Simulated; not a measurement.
Which arrangement of a defect in bixbyite In2O3 is lowest?

Calculated with an electronic-structure code (density functional theory, PAW, plane waves); no spin–orbit coupling unless a column names it. Supercell In31O48La, charge 0, a = 10.161 Å, b = 10.161 Å, c = 10.161 Å, α = 90.00°, β = 90.00°, γ = 90.00°, the single k point (¼, ¼, ¼) without its symmetry partners. All starts hold the same atoms, so total energies compare directly. Each was relaxed with PBEsol in a fixed cell; other functionals are single points on PBEsol atoms.

Starts (places in fractions of the cell):
- start 1: La started on an In site at (0.534, 0.500, 0.250)
- start 2: La started on an In site at (0.250, 0.250, 0.250)

Problem. Which start is likely to end lowest, and by about how much?

Solution. PBEsol: start 1, by 0.04 eV over the next; HSE06: start 1, by 0.03 eV over the next.

| start | PBEsol energy above the lowest (eV) | HSE06 energy above the lowest (eV) | moment (μB; PBEsol, HSE06) | nearest atoms at the end (Å) |
| --- | --- | --- | --- | --- |
| start 1 | 0.00 | 0.00 | 0 (no spin) | O 2.29, O 2.29, O 2.36, O 2.36 |
| start 2 | 0.04 | 0.03 | 0 (no spin) | O 2.37, O 2.37, O 2.37, O 2.37 |

The functionals agree on the lowest. The two lowest structures lie within 0.03 eV by HSE06, inside the errors of such a cell.

Nearest atoms count from the first placed atom, else from the first vacant site. Each end is a point of small forces, not tested as a minimum, and a lower structure may exist that no start reached.

Wall time of the runs with 80 atoms in the input: PBEsol relaxation (2 runs), 5.4 to 8.1 s each; HSE06 single point (2 runs), 26 to 44 s each. They ran on one NVIDIA GB200 or GB300 GPU, with 8 threads of Arm Neoverse V2. Launch command of the longest: `dft run in.yaml --threads 8 --pin off --max-ram 118750MiB --runs-dir r --events-out ev --progress --plain --backend cuda --devices 0,`. This isn't a like-for-like benchmark. The hosts were shared, and the program was a development build.
